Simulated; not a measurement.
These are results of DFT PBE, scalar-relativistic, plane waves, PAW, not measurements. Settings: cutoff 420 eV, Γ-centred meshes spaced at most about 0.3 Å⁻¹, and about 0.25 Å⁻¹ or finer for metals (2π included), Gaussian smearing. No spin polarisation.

Each guess is relaxed in cell and atoms at zero pressure, on a coarse mesh first where it starts far from rest and then on a converged one. The steps can't lower the symmetry of the start, but it can rise. Energies are static (0 K, no zero-point motion).

Two unrelaxed guesses for Mg3BeS:

A.

```
Mg Be S
1.0
     3.68896    0.00000    0.00000
     0.00000    3.68896    0.00000
     0.00000    0.00000    6.35579
Mg Be S
3 1 1
Direct
  0.50000 0.00000 0.79400
  0.00000 0.50000 0.79400
  0.50000 0.50000 0.80941
  0.50000 0.50000 0.34892
  0.50000 0.50000 0.06591
```

B.

```
Mg Be S
1.0
     4.10805    0.00000    0.00000
     0.00000    4.10805    0.00000
     0.00000    0.00000    4.10805
Mg Be S
3 1 1
Direct
  0.50000 0.50000 0.00000
  0.00000 0.50000 0.50000
  0.50000 0.00000 0.50000
  0.50000 0.50000 0.50000
  0.00000 0.00000 0.00000
```

Question: Do they relax into the same structure? If not, which is lower?

Answer: No. A ends lower, by 10 meV/atom. A: P4mm at 17.3 Å³/atom → P4mm at 29.8 Å³/atom; B: Pm-3m at 13.9 Å³/atom → Pm-3m (antiperovskite type) at 21.0 Å³/atom. Counting Be or Mg atoms around S (for each partner element, those within 1.25 times its shortest distance or 1.15 times the sum of covalent radii, where it is the nearest in units of that sum or under 1.3; a plus sign parts groups by distance over the sum of covalent radii; the shortest distance is added where it exceeds 1.18 times the sum of covalent radii), the end of A has S 1+4 and the end of B has S 12 from 3.3 Å. End of A. Conventional cell: a = 4.191 Å, c = 8.472 Å. Around Mg on a site of symmetry 2mm lie 2 S at 2.70 Å, 4 Mg at 2.96 Å and 2 Mg at 3.15 Å; Be is surrounded by 1 S at 1.94 Å and 1 Mg at 2.47 Å; S has 1 Be at 1.94 Å and 4 Mg at 2.70 Å; 1 more site not described. End of B. Conventional cell: a = 4.716 Å. Mg is surrounded by 2 Be at 2.36 Å, 4 S at 3.33 Å and 8 Mg at 3.33 Å; around Be lie 6 Mg at 2.36 Å; S is surrounded by 12 Mg at 3.33 Å.

Ends held by symmetry can be saddle points. Neither end is the lowest form computed: that has space group P-31m (No. 162) and lies 0.33 eV/atom below the better end. Even the lowest of the cells shown lies +0.20 eV/atom against the elements. The k mesh leaves some 4 meV/atom of noise in the energy of each metallic cell. Some candidate types were left out of the draw beforehand, so a known form may be missing.
